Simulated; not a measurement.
**Cd₄TeO₃ polymorphs, one row open**

These are results of an electronic-structure code, DFT PBE, scalar-relativistic, plane waves, PAW, not measurements. All cells share a 420 eV cutoff and Γ-centred k meshes spaced at most about 0.3 Å⁻¹ (about 0.25 or finer for metals, 2π included). No spin polarisation.

All energies are static (0 K, no zero-point motion). Rows are sorted by volume; energies count from the lowest form computed. Coordination counts O or Te atoms around Cd (for each partner element, those within 1.25 times its shortest distance or 1.15 times the sum of covalent radii, where it is the nearest in units of that sum or under 1.3; a plus sign parts groups by distance over the sum of covalent radii; a slash parts the counts of unlike sites).

```csv
row,form,source,atoms,coordination,V (Å³/atom),gap on mesh (eV),ΔE (meV/atom)
1,Pmmm,invented,8,Cd 5/6,17.5,0,215
2,Pmm2,invented,8,Cd 5,19.5,0,141
3,I-42m,invented,8,Cd 4,20.2,0,0
4,P3m1,invented,8,Cd 4,20.5,0,25
5,P-43m,invented,8,Cd 1+3,20.6,0,?
```

The cell of row 5:

```xyz
8
Lattice="5.4832 0.0000 0.0000 0.0000 5.4832 0.0000 0.0000 0.0000 5.4832" Properties=species:S:1:pos:R:3 pbc="T T T"
Cd    3.9181    3.9181    1.5651
Cd    1.5651    3.9181    3.9181
Cd    1.5651    1.5651    1.5651
Cd    3.9181    1.5651    3.9181
Te    0.0000    0.0000    0.0000
O     2.7416    0.0000    2.7416
O     0.0000    2.7416    2.7416
O     2.7416    2.7416    0.0000
```

Question: How far above the lowest form does the open row lie?

Answer: 52 meV/atom, which puts it above row 4 and below row 2. Counting O or Te atoms around Cd, row 5 has Cd 1+3 and the lowest form (row 3) has Cd 4.

An observed structure of this formula, if there is one, may be missing.

The k mesh leaves some 4 meV/atom of noise in the energy of each metallic cell. Spin–orbit coupling, which can matter for Te, is left out. The zero gap of I-42m, P3m1, P-43m may come from the functional, which often closes small gaps. Cells relaxed within their symmetry can be saddle points. Some types were kept out of the candidates beforehand, so the set may lack a known form.
